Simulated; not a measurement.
## 4 guesses for TiWSe₃ and where they end

The calculation used DFT PBE, scalar-relativistic, plane waves, PAW. All cells share a 420 eV cutoff and Γ-centred k meshes spaced at most about 0.3 Å⁻¹ (about 0.25 or finer for metals, 2π included). Collinear spin in cells that started with moments and kept them past the coarse steps, no spin elsewhere.

Each guess was relaxed in cell and atoms at zero pressure, within the symmetry of its start. Temperature and zero-point effects are left out. Coordination counts Se atoms around Ti and W (those within 1.25 times the shortest such distance or 1.15 times the sum of covalent radii, 1.27 where that leaves under three; the shortest distance is added where it exceeds 1.18 times the sum of covalent radii).

```
guess     made from  start group  V start (Å³/atom)                 end group  V end (Å³/atom)  coordination at the end  gap on mesh (eV)  largest moment (μB)  E over the lowest end (meV/atom)
    1   PrBPt3 type         P4mm               21.9                      P4mm             23.5                Ti 4, W 5                 0                    -                                 0
    2  RbCuBr3 type        Pm-3m               20.0  Pm-3m (cubic perovskite)             22.0    Ti 6, W 12 from 3.4 Å                 0                    -                               831
    3   Tm3InN type        Pm-3m               22.5  Pm-3m (cubic perovskite)             23.4    Ti 6, W 12 from 3.5 Å                 0                  3.6                               636
    4   Ce3InC type        Pm-3m               24.0                         ?                ?                        ?                 ?                    ?                                 ?
```

Guess 4 as it starts:

```xyz
5
Lattice="4.9332 0.0000 0.0000 0.0000 4.9332 0.0000 0.0000 0.0000 4.9332" Properties=species:S:1:pos:R:3 pbc="T T T"
Ti    0.0000    0.0000    0.0000
W     2.4666    2.4666    2.4666
Se    2.4666    2.4666    0.0000
Se    0.0000    2.4666    2.4666
Se    2.4666    0.0000    2.4666
```

Task: Predict the end of this guess and its energy over the lowest end.

Result: It ends in the cubic perovskite type, space group Pm-3m (No. 221), with a = 4.933 Å, 24.0 Å³/atom and no gap, with moments up to 2.1 μB. It lies 0.43 eV/atom over the lowest end, above guess 1 and below guess 3. Counting Se atoms around Ti and W, this end has Ti 12 from 3.5 Å, W 6 and the lowest (guess 1) has Ti 4, W 5. The lowest (guess 1) holds Se–Se nets (shortest 2.60 Å); in this end the shortest Se–Se distance is 3.49 Å.

```cif
data_structure
_symmetry_space_group_name_H-M 'Pm-3m'
_symmetry_Int_Tables_number 221
_cell_length_a 4.9332
_cell_length_b 4.9332
_cell_length_c 4.9332
_cell_angle_alpha 90.000
_cell_angle_beta 90.000
_cell_angle_gamma 90.000
_cell_volume 120.06
loop_
_atom_site_label
_atom_site_type_symbol
_atom_site_symmetry_multiplicity
_atom_site_Wyckoff_symbol
_atom_site_fract_x
_atom_site_fract_y
_atom_site_fract_z
_atom_site_occupancy
Ti1 Ti 1 a 0.00000 0.00000 0.00000 1
W1 W 1 b 0.50000 0.50000 0.50000 1
Se1 Se 3 c 0.50000 0.50000 0.00000 1
```

Formation energies are uncorrected and refer to the elements' standard structures at the same level.

Task: Is the lowest end bound against the elements?

Result: Too close to call: its formation energy is +0.02 eV/atom. The formation energy is too near zero to say whether this cell lies below the elements.

Weakly bound directions are ill-defined at this level, which has no dispersion term (P4mm), and this can change margins and order among such cells. These runs have no spin–orbit coupling, which can matter for W. The reference form of Se is held partly by dispersion forces, which this level lacks. The magnetic state reached may not be the lowest. Cells relaxed within their symmetry can be saddle points. A lower structure may well exist outside this small set. Some types were kept out of the candidates beforehand, so the set may lack a known form.

Cost: 4 of the runs behind this (PBE cell relaxation; inputs of 5 atoms) took 31 s to 5.7 min of wall time each, on one thread of Arm Neoverse V2. Launch command: `dft run input.yaml --threads 1 --pin off --max-ram 2560MiB --backend cpu --events-out ev --progress --plain --runs-dir out`. The hosts were shared, and the program was a development build.
